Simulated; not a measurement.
The calculation used DFT PBE, scalar-relativistic, plane waves, PAW. All cells share a 420 eV cutoff and Γ-centred k meshes spaced at most about 0.3 Å⁻¹ (2π included). No spin polarisation in the final relaxations.

These are static total energies at zero pressure. All come from trial cells, and lower structures may exist.

**Question.** These unrelaxed guesses for LiBr are each relaxed within their symmetry. Order them by the energy at which they end, lowest first.
A.

```
CELL_PARAMETERS angstrom
-2.14758 2.14758 5.11026
2.14758 -2.14758 5.11026
2.14758 2.14758 -5.11026
ATOMIC_POSITIONS crystal
Li 0.88496 0.88496 0.00000
Li 0.11504 0.11504 0.00000
Br 0.65650 0.65650 0.00000
Br 0.34350 0.34350 0.00000
```

B.

```
CELL_PARAMETERS angstrom
5.81175 0.00000 0.00000
0.00000 3.78826 0.00000
0.00000 0.00000 6.16007
ATOMIC_POSITIONS crystal
Li 0.10000 0.25000 0.66000
Li 0.40000 0.75000 0.16000
Li 0.60000 0.25000 0.84000
Li 0.90000 0.75000 0.34000
Br 0.72000 0.25000 0.50500
Br 0.78000 0.75000 0.00500
Br 0.22000 0.25000 0.99500
Br 0.28000 0.75000 0.49500
```

**Answer.** B (ends in Pnma, 0 meV/atom), A (ends in I4/mmm, 38 meV/atom).

No dispersion correction is applied, so the spacing and binding between layers, chains or molecules are poorly described (I4/mmm), and this can change margins and order among such cells. With atoms moved at random, Pnma came back. Other cells relaxed within their symmetry can be saddle points. The part of the Crystallography Open Database at hand lists LiBr in space group No. 225, which no cell shown has. Some structure types and database cells were kept out of the candidates from the start, so a known form may be missing.

Of two of the runs behind this (PBE cell relaxation; inputs of 4 to 8 atoms), the shorter took 43 s of wall time and the longer 1.9 min, on one thread of Arm Neoverse V1. Launch command of the longer: `dft run input.yaml --threads 1 --pin off --max-ram 2560MiB --backend cpu --events-out ev --progress --plain --runs-dir out`. The hosts were shared with other jobs. The program was a development build.
